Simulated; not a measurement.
Molecular dynamics on a 2×2×1 supercell (16 atoms) of YLuAs₂ (ordering on rocksalt), relaxed with r2SCAN. Forces come from r2SCAN in a plane-wave code: Langevin thermostat and barostat (NPT), 200 K, steps of 2 fs. Spin polarisation is off, nuclei are classical, and the run is far too short for thermal averages. The structure comes from a prototype and may be hypothetical.

```yaml
crystal:
  lattice:
    - [8.1385023968, 0.0, 0.0]
    - [0.0, 8.1385023968, 0.0]
    - [0.0, 0.0, 5.7490900357]
  atoms:
    - { symbol: "Y", position: [0.0, 0.0, 0.0] }
    - { symbol: As, position: [0.0, 0.0, 0.5] }
    - { symbol: Lu, position: [0.25, 0.25, 0.5] }
    - { symbol: As, position: [0.25, 0.25, 0.0] }
    - { symbol: "Y", position: [0.0, 0.5, 0.0] }
    - { symbol: As, position: [0.0, 0.5, 0.5] }
    - { symbol: Lu, position: [0.25, 0.75, 0.5] }
    - { symbol: As, position: [0.25, 0.75, 0.0] }
    - { symbol: "Y", position: [0.5, 0.0, 0.0] }
    - { symbol: As, position: [0.5, 0.0, 0.5] }
    - { symbol: Lu, position: [0.75, 0.25, 0.5] }
    - { symbol: As, position: [0.75, 0.25, 0.0] }
    - { symbol: "Y", position: [0.5, 0.5, 0.0] }
    - { symbol: As, position: [0.5, 0.5, 0.5] }
    - { symbol: Lu, position: [0.75, 0.75, 0.5] }
    - { symbol: As, position: [0.75, 0.75, 0.0] }
kpoints:
  mp_grid: { grid: [2, 2, 2] }
hamiltonian:
  xc: r2scan
scf:
  occupations: { method: fermi_dirac, width: 0.02 }
md:
  ensemble: npt_langevin
  temperature: 200
  timestep: 2.0
  n_steps: 20
  initial_velocities: maxwell_boltzmann
  seed: 898
```

Command: `dft run input.yaml --threads 4 --pin off --max-ram 3686MiB --backend cpu --events-out ev --progress --plain --runs-dir out`.

Task: What wall time did it need on 4 threads of Arm Neoverse V2, with other jobs on the host, load about 0.5 per core, and how much host memory at the peak?

Result: About 6.5 min, with a peak of 2.8 GiB.

```csv
step,t (fs),T (K),free energy F from step 0 (meV/atom),kinetic energy (meV/atom),pressure (GPa),volume (Å³/atom),largest force (eV/Å)
0,0,188,0.0,24.2,-0.07,23.80,0.00
1,2,198,0.1,25.6,-0.06,23.80,0.06
2,4,187,0.3,24.1,-0.05,23.79,0.13
3,6,208,0.6,26.9,-0.02,23.79,0.18
4,8,235,1.1,30.3,0.01,23.79,0.25
5,10,223,1.8,28.9,0.04,23.78,0.31
6,12,226,2.5,29.2,0.09,23.77,0.37
7,14,207,3.4,26.8,0.13,23.76,0.43
8,16,189,4.4,24.4,0.17,23.75,0.50
9,18,185,5.5,23.9,0.21,23.74,0.56
10,20,160,6.6,20.7,0.27,23.73,0.61
11,22,148,7.7,19.2,0.33,23.72,0.65
12,24,146,8.8,18.9,0.38,23.71,0.69
13,26,153,9.8,19.8,0.41,23.70,0.72
14,28,154,10.9,19.9,0.40,23.71,0.76
15,30,143,12.0,18.5,0.36,23.72,0.79
16,32,146,13.0,18.9,0.33,23.74,0.82
17,34,133,14.0,17.2,0.29,23.75,0.84
18,36,128,14.8,16.6,0.24,23.77,0.85
19,38,131,15.6,17.0,0.20,23.78,0.86
20,40,127,16.3,16.4,0.16,23.79,0.86
```

The temperature goes from 188 K to 127 K in 40 fs. The thermostat hasn't had time to restore it. The atoms start on their lattice sites with kinetic energy alone, so much of it first passes into potential energy.

Positions (Å) and forces (eV/Å) at step 20:
```
cell (Å): 8.138 0.000 0.000; 0.000 8.138 0.000; 0.000 0.000 5.749
Y    0.028   0.058  -0.010     0.266  -0.303   0.161
As  -0.035  -0.029   2.886     0.295   0.129  -0.104
Lu   2.093   2.034   2.915    -0.342   0.014  -0.218
As   2.081   2.129   0.010    -0.361  -0.483   0.030
Y   -0.077   4.052   0.050     0.530   0.244  -0.552
As  -0.015   4.034   2.837     0.038   0.102   0.640
Lu   1.999   6.126   2.942     0.141  -0.281  -0.028
As   2.070   6.100   0.113    -0.154  -0.012  -0.513
Y    4.061   0.014  -0.026    -0.143  -0.240  -0.023
As   4.061  -0.017   2.827    -0.012  -0.074   0.297
Lu   6.099   1.977   2.893     0.032   0.241  -0.316
As   6.112   1.989  -0.039     0.068   0.244   0.351
Y    4.137   4.030   0.048    -0.214   0.595  -0.585
As   4.067   3.997   2.835     0.124   0.412   0.676
Lu   6.117   6.107   2.850    -0.109  -0.199  -0.029
As   6.134   6.181  -0.051    -0.160  -0.388   0.212
```
